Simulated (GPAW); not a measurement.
Runs of GPAW 26.7.0 on CeS. Symmetry: Fm-3m, No. 225, cubic system. The conventional cell has a = 5.766 Å, b = 5.766 Å, c = 5.766 Å, α = 90.00°, β = 90.00°, γ = 90.00°. Around Ce (site symmetry m-3m) lie 6 S at 2.88 Å. S (site symmetry m-3m) has 6 Ce at 2.88 Å as nearest neighbours. The cell comes from a database or a generator and needn't be the stable form of this composition.

```csv
level,potentials or basis,spin,U,fixed moment (μB),gap on the mesh (eV),pressure (GPa),moment (μB)
LDA+U,"the program's PAW data sets (release 1.2.1) made for this functional, pw",off,Ce f U = 6 eV,-,none,-11.6,-
LDA+U,"the program's PAW data sets (release 1.2.1) made for this functional, pw","collinear, zero start",Ce f U = 3 eV,0.0,-,(a),0.00
PBE+U,"GPAW PAW data sets (gpaw-data 1.2.1), pw","collinear, random start",Ce f U = 4 eV,-,none,(b),0.90
PBE,"GPAW PAW data sets (gpaw-data 1.2.1), pw","collinear, zero start",-,0.0,-,-3.1,0.00
PBE+U,"GPAW PAW data sets (gpaw-data 1.2.1), pw","collinear, zero start",Ce f U = 4 eV,0.0,-,-5.4,0.00
```

Alike in all rows: task single point; cell as given; k mesh 6 × 6 × 6; cutoff (eV) 800; smearing gaussian 0.05 eV.

Estimate the missing entries.

(a) -10.1; (b) -4.3.

Caveats: one-centre terms of the f shell are cut off; the magnetic or orbital state may not be the lowest (some runs); spin-orbit coupling is left out, which moves the levels of the heavy elements (some runs); the total moment is fixed, so each spin has its own Fermi level (some runs); U without spin polarisation on a metal has little footing (some runs); without U or exact exchange the f levels are misplaced, which can close gaps and shift moments and volumes (some runs).

A k mesh can miss the band edges, and the runs leave out spin-orbit coupling on Ce.

A gap of «none» marks a metal or a gap under the smearing width.

Wall-clock times with 2 atoms in the input: LDA+U single point (2 runs), 22 to 39 s each; PBE single point, 39 s; PBE+U single point (2 runs), 44 s to 2.9 min each. They ran on one thread of Arm Neoverse V2. Each time covers all that its run computed. The hosts were shared, so the times are rough.
